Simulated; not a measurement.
Computed with an electronic-structure code, DFT PBE, scalar-relativistic, plane waves, PAW. All cells share a 420 eV cutoff and Γ-centred k meshes spaced at most about 0.3 Å⁻¹ (about 0.25 or finer for metals, 2π included). No spin polarisation.

Temperature and zero-point effects are left out.

Question: Which of these relaxed structures of SnAs₂ is the lowest in energy?
A.

```
Sn As
1.0
     0.00000    3.36942    3.36942
     3.36942    0.00000    3.36942
     3.36942    3.36942    0.00000
Sn As
1 2
Direct
  0.00000 0.00000 0.00000
  0.50000 0.50000 0.50000
  0.25000 0.25000 0.25000
```

B.

```
Sn As
1.0
     1.80566    1.04250    6.40674
    -1.80566    1.04250    6.40674
     0.00000   -2.08499    6.40674
Sn As
1 2
Cartesian
  0.0000 0.0000 0.0330
  0.0000 0.0000 15.2560
  0.0000 0.0000 10.3373
```

Answer: B. The other, A, lies 236 meV/atom higher. Forms: B R3m; A F-43m. Counting As atoms around Sn (those within 1.25 times the shortest such distance or 1.15 times the sum of covalent radii; a plus sign parts nearer from farther groups; the shortest distance is added where it is long for a bond): B has Sn 6 from 3.2 Å; A has Sn 4+6. B holds As–As nets (shortest 2.56 Å); in A the shortest As–As distance is 2.92 Å, near bonding range too. Both come from invented guesses. Even the lowest of the cells shown lies +0.12 eV/atom against the elements.

Cells relaxed within their symmetry can be saddle points. Some candidate types were left out of the draw beforehand, so a known form may be missing.
